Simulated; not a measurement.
**Notes on InSe**

```
In Se
1.0
    -0.00673    3.03312    2.99864
     3.00890    0.00033    2.99157
     3.00818    3.02533    0.00106
In Se
1 1
Direct
  0.98366 0.01299 0.98321
  0.49509 0.52334 0.48597
```

The numbers come from plane-wave PAW DFT: PBE, spin-orbit coupling, 420 eV, 5×5×5 (shifted by 0, 0, 0.5 steps) k points, fermi-dirac occupations (width 0.011 eV). Nothing was relaxed.

The state carries no moments; the state need not be the lowest.

Electronic structure: It is a metal, with about 0.77 states/eV a cell as the mean within 0.25 eV of the Fermi level, mostly Se p (49 %) and In s (35 %).
Stress: The pressure is -2.1 GPa (compression positive), so with the atoms held at these fractions the cell would first shrink. The principal stresses -3.4, -1.8, -1.3 GPa differ, so its shape would change too.
Charges: Bader charges in e: In +0.79, Se -0.79. In the mean In gives up most and Se takes most.
Forces: The largest is on In1 (and as large on other atoms): 0.07 eV/Å, components (0.03, 0.03, 0.06). It makes 145° with the line to a nearest neighbour, Se2 at 2.93 Å, pointing away from it.

Origin: a known structure type with other elements, at an estimated volume, so it need not be a known compound. Caveats: the k mesh is coarse if the cell is a metal.

Timing: the run behind this (2 atoms in its input) took 26 s (wall time) on 2 threads of Arm Neoverse V1, with a peak memory of 0.64 GiB. Launch command: `dft run input.yaml --threads 2 --pin off --max-ram 5120MiB --backend cpu --events-out ev --progress --plain --runs-dir out`. The host was shared, so the time is rough. The program was a development build.
